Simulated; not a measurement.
**Is this Zr2TiO6 structure stable?**

The structure comes from a generated guess, relaxed at this level; another structure or a mixture of phases may lie lower.

Method: DFT PBE, scalar-relativistic, plane waves, PAW. The final run on the 9-atom cell used 420 eV, a Γ-centred 4×4×4 mesh, 0.02 eV smearing and no spin polarisation.

```cif
data_structure
_symmetry_space_group_name_H-M 'P 1'
_symmetry_Int_Tables_number 1
_cell_length_a 6.0275
_cell_length_b 6.0275
_cell_length_c 6.6676
_cell_angle_alpha 90.181
_cell_angle_beta 90.181
_cell_angle_gamma 61.411
_cell_volume 212.70
loop_
_atom_site_label
_atom_site_type_symbol
_atom_site_fract_x
_atom_site_fract_y
_atom_site_fract_z
_atom_site_occupancy
Zr1 Zr 0.00112 0.50055 0.32804 1
Zr2 Zr 0.49945 0.99888 0.67196 1
Ti1 Ti 0.49950 0.50050 0.00000 1
O1 O 0.77242 0.43493 0.15618 1
O2 O 0.79103 0.78934 0.50138 1
O3 O 0.43122 0.77048 0.84045 1
O4 O 0.56507 0.22758 0.84382 1
O5 O 0.21066 0.20897 0.49862 1
O6 O 0.22952 0.56878 0.15955 1
```

Formation energies are uncorrected and refer to the elements' standard structures at the same level (O₂ as a molecule).

Q: These tests were run: energy against the elements; random kick, then relaxation without symmetry; phonons at Γ. What do they show?

A:

```json
{"test": "energy against the elements", "result": "−3.124 eV/atom"}
{"test": "random kick, then relaxation without symmetry", "result": "returns"}
{"test": "phonons at Γ", "result": "lowest optical mode 24 cm⁻¹"}
```

It fails none of these tests. Whether a mixture of other phases lies lower isn't tested here. Phonons away from Γ weren't computed.

The kick test ran on a coarse mesh. The run for the phonons used a 4×4×4 k mesh.

Wall-clock times, where recorded: PBE single point (9 atoms), 22 s; PBE phonon run, 4.1 min; PBE cell relaxation (3 runs, 9 atoms), 11 s to 6.6 min each. They ran on 4 threads of Arm Neoverse V2. Launch command: `dft run input.yaml --threads 4 --pin off --max-ram 8192MiB --backend cpu --events-out ev --progress --plain --runs-dir out`. This isn't a like-for-like benchmark. The hosts were shared with other jobs. The program was a development build.
